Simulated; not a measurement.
A trial cell of Ag₂WS₄, before relaxation:

```xyz
7
Lattice="5.6532 0.0000 0.0000 -2.8266 4.8958 0.0000 0.0000 0.0000 6.3757" Properties=species:S:1:pos:R:3 pbc="T T T"
Ag    0.0000    3.2639    4.8675
Ag    2.8266    1.6319    1.5082
W     0.0000    0.0000    3.1879
S     1.7856    0.0000    3.1879
S    -0.8928    1.5464    3.1879
S     1.9338    3.3494    3.1879
S     0.0000    0.0000    0.0000
```

Method: DFT PBE, scalar-relativistic, plane waves, PAW. Cutoff 420 eV, Gaussian smearing, Γ-centred meshes. Cell and atoms relax first on a coarse mesh, the cell is then made exact in the group found at 0.06 to 0.08 Å, and last on a converged mesh; the steps can't lower the symmetry of their start. No spin polarisation.

A guess keeps its type if space group and coordination stay and the shape of the cell changes little (axis ratios within about 15 %, angles within 6°); the volume may change.

Task: Does this structure survive the relaxation?

Result: It doesn't keep its type. The symmetry goes from P321 (No. 150) to P-62m (No. 189). The volume per atom grows by 17.1 %, from 25.2 to 29.5 Å³. The shortest distance goes from 1.79 Å (W–S) to 2.29 Å (W–S). Counting neighbours within 15 % of an atom's shortest distance, the start has Ag 3, S 1/14, W 3 and the end Ag 3, S 2/3, W 5. In detail, at the end around Ag lie 3 S at 2.44 Å; around W lie 5 S at 2.29–2.32 Å; around S on a site of symmetry m2m lie 1 W at 2.29 Å and 2 Ag at 2.44 Å; 1 more site not described.

```
Ag W S
1.0
     7.17288    0.00000    0.00000
    -3.58644    6.21190    0.00000
     0.00000    0.00000    4.63578
Ag W S
2 1 4
Direct
  0.33333 0.66667 0.50000
  0.66667 0.33333 0.50000
  0.00000 0.00000 0.50000
  0.31960 0.00000 0.50000
  0.00000 0.31960 0.50000
  0.68040 0.68040 0.50000
  0.00000 0.00000 0.00000
```

Energies over the elements count from the elements' standard structures at the same level, with no fitted energy shifts.

Task: At what energy does it end?

Result: −0.098 eV/atom.

The last run used a 6×6×6 mesh for its 7-atom cell and Gaussian smearing of 0.02 eV. Spin–orbit coupling, which can matter for W, is left out. The reference form of S is held partly by dispersion forces, which this level lacks. Symmetry constrained the relaxation, so the result can be a saddle point. Another cell of the same search, in I-42m, lies 208 meV/atom lower, so this cell isn't the stable form at this level.

In counts of neighbours, a slash parts the counts of unlike sites.

Timing: 4 of the runs behind this (inputs of 7 atoms; 1 unconverged or failed) lasted 61 s to 6.3 min of wall time each, on one thread of Intel Xeon Platinum 8259CL (Skylake/Cascade Lake). Launch command: `dft run input.yaml --threads 1 --pin off --max-ram 2560MiB --backend cpu --events-out ev --progress --plain --runs-dir out`. The hosts were shared, so the times are rough. The program was a development build.
